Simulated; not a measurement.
Suppose Al3BP4 takes space group Pmn2_1 (No. 31), with Al on 2a and 4b; B on 2a; P on 2a, 4b and 2a. This trial cell of Al3BP4 was written down by chemical analogy.

The calculation used DFT PBE, scalar-relativistic, plane waves, PAW. Cutoff 420 eV, Γ-centred mesh, Gaussian smearing, no spin polarisation.

Energies over the elements count from the elements' standard structures at the same level, with no fitted energy shifts. The references include black phosphorus.

Q: Which cell and coordinates does it relax to?

A:

Space group Pmn2_1 (No. 31). a = 7.431 Å, b = 6.433 Å, c = 6.119 Å, α = 90.00°, β = 90.00°, γ = 90.00°
```
atom  site  symmetry       x       y       z
  Al    2a       m.. 0.5000  0.8465  0.9977
  Al    4b         1  0.7475  0.6728  0.4990
   B    2a       m.. 0.0000  0.8288  0.9984
   P    2a       m.. 0.0000  0.8214  0.3278
   P    4b         1  0.2210  0.6808  0.8877
   P    2a       m.. 0.5000  0.8786  0.3878
```

Around Al on a site of symmetry m lie 4 P at 2.38–2.43 Å; Al on a site of symmetry 1 is surrounded by 4 P at 2.35–2.39 Å; B is surrounded by 4 P at 2.00–2.02 Å; P on a site of symmetry m has 1 B at 2.02 Å and 3 Al at 2.35–2.38 Å; 2 more sites not described. Another local minimum with the same sites may exist.

Q: And its energy and gap?

A: The formation energy is −0.475 eV/atom. The gap on the 4×4×6 mesh of the 16-atom cell is 1.30 eV. Whether it is stable depends on the other phases of the system, which aren't compared here.

The last run used Gaussian smearing of 0.02 eV. Kohn–Sham gaps at this level usually fall short of measured ones. The reference form of P is held partly by dispersion forces, which this level lacks. A later test with randomly moved atoms came back to the same energy, though modes that don't fit the test's cell weren't probed.

Run times: of two of the runs behind this (PBE cell relaxation; inputs of 16 atoms), the shorter took 47 s of wall time and the longer 83 s, on one thread of Intel Xeon 6975P-C (Granite Rapids). Launch command: `dft run input.yaml --threads 1 --pin off --max-ram 2560MiB --backend cpu --events-out ev --progress --plain --runs-dir out`. The hosts were shared, so the times are rough. The program was a development build.
